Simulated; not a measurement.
**TiSb₂ in the CdI2-type structure**

Level of theory: DFT, PBE, scalar-relativistic, no spin polarisation; plane waves to 420 eV with PAW datasets, 10×10×6 k-mesh, Gaussian smearing of 0.05 eV; PAW files: the program's generated set soft_2.

```xyz
3
Lattice="3.4353 0.0000 0.0000 -1.7177 2.9751 0.0000 0.0000 0.0000 6.8113" Properties=species:S:1:pos:R:3 pbc="T T T"
Ti    0.0000    0.0000    0.0000
Sb    0.0000    1.9834    2.0264
Sb    1.7177    0.9917    4.7849
```

The start was a prototype's sites filled with these elements. The Crystallography Open Database lists the compound in space group I4/mcm, so this is a trial structure.

The geometry was relaxed with PBE to a residual pressure of 0.0 GPa and stays fixed; the gap of the first row includes a band path, the others are on their meshes. A negative pressure means that the level wants a smaller cell.

| level | k-mesh | gap (eV) | P (GPa) | rough cost (core-min) |
| --- | --- | --- | --- | --- |
| PBE | 10×10×6 | metal | 0.0 | – |

One more run on this cell gave a gap of zero (metallic), a pressure of -3.6 GPa. Which level was it?
A. PBE with spin–orbit coupling (10×10×6)
B. LDA (10×10×6)
C. r²SCAN (10×10×6, 500 eV)
D. PBEsol (10×10×6)

D.

One more run on this cell gave a gap of zero (metallic), a pressure of -5.5 GPa. Which level was it?
A. LDA (10×10×6)
B. PBEsol (10×10×6)
C. PBE with spin–orbit coupling (10×10×6)
D. r²SCAN (10×10×6, 500 eV)

A.

The levels offered and not asked for:
```
                       level           k-mesh  gap (eV)  P (GPa)  rough cost (core-min)
                      r²SCAN  10×10×6, 500 eV     metal     -0.7                    0.4
PBE with spin–orbit coupling          10×10×6     metal      0.1                    1.3
```

**Why the levels differ.**

The pressures rise from LDA over PBEsol to PBE. The gradient terms favour an uneven density and so weaken the binding; PBEsol's are smaller than PBE's, and LDA has none.

Pressures are a third of the stress tensor's trace; costs are rough, on shared cores (Arm Neoverse V1).
